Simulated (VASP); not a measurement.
# Pb: relaxed cell and band gap, by functional

Pb, Fm-3m (no. 225), 1 atom in the cell.

| Functional | Volume (Å³/atom) | Change from the starting volume (fraction) | Gap, path and mesh (eV) |
|---|---|---|---|
| B88 + LYP (libxc) | 34.54 | 0.139 | 0.00 |
| OPTX + LYP (libxc) | 32.60 | 0.075 | 0.00 |
| Wu-Cohen (libxc) | 29.99 | -0.011 | 0.00 |
| RGE2 (libxc) | 30.46 | 0.004 | 0.00 |
| B86 with PBE correlation (libxc) | 32.72 | 0.079 | 0.00 |
| PW91 (libxc) | 31.77 | 0.048 | 0.00 |
| N12 (libxc) | 30.50 | 0.006 | 0.00 |
| LDA, PW92 (libxc) | 28.97 | -0.045 | 0.00 |

## Input of the first row

INCAR.step1:
```
  PREC = Accurate
  ENCUT = 600
  EDIFF = 1E-7
  ISMEAR = 1
  SIGMA = 0.1
  LREAL = False
  LASPH = True
  GGA_COMPAT = False
  ALGO = Normal
  NELM = 150
  ISIF = 3
  LWAVE = False
  LCHARG = False
  GGA = LIBXC
  LIBXC1 = GGA_X_B88
  LIBXC2 = GGA_C_LYP
  IBRION = 2
  EDIFFG = -0.005
  NSW = 60
```

INCAR.step2, as INCAR.step1 but for:
```
- NSW = 60
+ NSW = 40
```

INCAR.step3, as INCAR.step2 but for:
```
- ISIF = 3
- IBRION = 2
- EDIFFG = -0.005
- NSW = 40
+ ISIF = 2
+ NBANDS = 13
```

KPOINTS:
```
k-points
0
Gamma
  9 9 9
```

KPOINTS_OPT:
```
path GXWKGLUWLK,UX
8
line-mode
reciprocal
 0.0000000000  0.0000000000  0.0000000000  G
 0.5000000000  0.0000000000  0.5000000000  X

 0.5000000000  0.0000000000  0.5000000000  X
 0.5000000000  0.2500000000  0.7500000000  W

 0.5000000000  0.2500000000  0.7500000000  W
 0.3750000000  0.3750000000  0.7500000000  K

 0.3750000000  0.3750000000  0.7500000000  K
 0.0000000000  0.0000000000  0.0000000000  G

 0.0000000000  0.0000000000  0.0000000000  G
 0.5000000000  0.5000000000  0.5000000000  L

 0.5000000000  0.5000000000  0.5000000000  L
 0.6250000000  0.2500000000  0.6250000000  U

 0.6250000000  0.2500000000  0.6250000000  U
 0.5000000000  0.2500000000  0.7500000000  W

 0.5000000000  0.2500000000  0.7500000000  W
 0.5000000000  0.5000000000  0.5000000000  L

 0.5000000000  0.5000000000  0.5000000000  L
 0.3750000000  0.3750000000  0.7500000000  K

 0.6250000000  0.2500000000  0.6250000000  U
 0.5000000000  0.0000000000  0.5000000000  X
```

POSCAR.step1:
```
Pb
1.0
    0.0000000000      2.4750200000      2.4750200000
    2.4750200000      0.0000000000      2.4750200000
    2.4750200000      2.4750200000      0.0000000000
Pb
1
Direct
    0.0000000000      0.0000000000      0.0000000000
```

Commands (each step's output is kept before the next begins):
```
cat potpaw_PBE.64/Pb_d/POTCAR > POTCAR
cp INCAR.step1 INCAR
cp POSCAR.step1 POSCAR
mpirun -np 1 vasp_std > vasp.out
cp CONTCAR POSCAR
rm WAVECAR CHG
cp INCAR.step2 INCAR
mpirun -np 1 vasp_std > vasp.out
cp CONTCAR POSCAR
rm WAVECAR CHG
cp INCAR.step3 INCAR
mpirun -np 1 vasp_std > vasp.out
```

Changes of the last row against the first:
```
(all steps)
- LIBXC1 = GGA_X_B88
- LIBXC2 = GGA_C_LYP
+ LIBXC1 = LDA_X
+ LIBXC2 = LDA_C_PW
- cat potpaw_PBE.64/Pb_d/POTCAR > POTCAR
+ cat potpaw_LDA.64/Pb_d/POTCAR > POTCAR
```

VASP 6.6.1 took 72 s on 1 core (Intel Xeon 6975P-C (Granite Rapids)), a shared host.
